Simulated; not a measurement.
Level of theory: DFT PBE, scalar-relativistic, plane waves, PAW. All cells share a 420 eV cutoff and Γ-centred k meshes spaced at most about 0.3 Å⁻¹ (about 0.25 or finer for metals, 2π included). No spin polarisation.

Temperature and zero-point effects are left out.

Task: Order these relaxed structures of Ti3Si4Ni by energy, lowest first, with the energy over the lowest of them.
A. Space group Pmm2 (No. 25), orthorhombic, a = 3.400 Å, b = 6.324 Å, c = 5.273 Å. Ti on a site of symmetry mm2 has 6 Si at 2.62–2.69 Å, 4 Ti at 2.75 Å, 2 Ni at 3.17 Å and 2 Ti at 3.40 Å; Ti on a site of symmetry m has 6 Si at 2.59–2.68 Å, 2 Ti at 2.75 Å, 2 Ni at 2.78 Å, 1 Ti at 3.00 Å and 3 Ti at 3.32–3.40 Å; around Si on a site of symmetry mm2 lie 6 Ti at 2.62–2.68 Å, 4 Si at 2.77 Å, 2 Si at 3.16 Å and 2 Si at 3.40 Å; around Ni lie 5 Si at 2.41–2.48 Å, 4 Ti at 2.78 Å, 1 Si at 2.86 Å and 2 Ti at 3.17 Å; 2 more sites not described.
B. Space group P4mm (No. 99), tetragonal, a = 4.667 Å, c = 5.215 Å. Around Ti on a site of symmetry 2mm lie 6 Si at 2.60–2.67 Å, 2 Ti at 2.69 Å, 2 Ni at 2.78 Å and 4 Ti at 3.30 Å; Ti on a site of symmetry 4mm is surrounded by 6 Si at 2.58–2.66 Å, 4 Ti at 2.69 Å and 4 Ni at 3.30 Å; Si on a site of symmetry 2mm has 2 Ni at 2.58 Å, 4 Ti at 2.60–2.66 Å, 4 Si at 2.67–2.72 Å and 4 Si at 3.30 Å; around Ni lie 6 Si at 2.50–2.72 Å, 4 Ti at 2.78 Å and 4 Ti at 3.30 Å; 2 more sites not described.
C. Space group Pmm2 (No. 25), orthorhombic, a = 3.643 Å, b = 6.834 Å, c = 4.597 Å. Ti on its first site is surrounded by 6 Si at 2.57–2.65 Å, 4 Ni at 2.86–3.01 Å and 2 Si at 2.88 Å; Ti on its second site is surrounded by 4 Si at 2.67 Å, 4 Si at 2.86–2.90 Å and 4 Ti at 2.90–2.97 Å; around Si on its first site lie 2 Ni at 2.38 Å, 2 Si at 2.54 Å, 4 Ti at 2.62–2.67 Å, 1 Ti at 2.88 Å and 1 Si at 3.07 Å; Ni has 6 Si at 2.38–2.41 Å and 4 Ti at 2.86–3.01 Å; 2 more sites not described.

Result: C (0 meV/atom), A (47 meV/atom), B (89 meV/atom). Counting Si atoms around Ni and Ti (those within 1.25 times the shortest such distance or 1.15 times the sum of covalent radii; a plus sign parts nearer from farther groups; a slash parts the counts of unlike sites): C has Ti 6/8, Ni 6; A has Ti 6, Ni 5+1; B has Ti 6, Ni 6. C holds Si–Si chains (shortest 2.54 Å) (bonds between like non-metal atoms; other contacts aren't counted). All come from invented guesses.

Cells relaxed within their symmetry can be saddle points. Some candidate types were left out of the draw beforehand, so a known form may be missing.
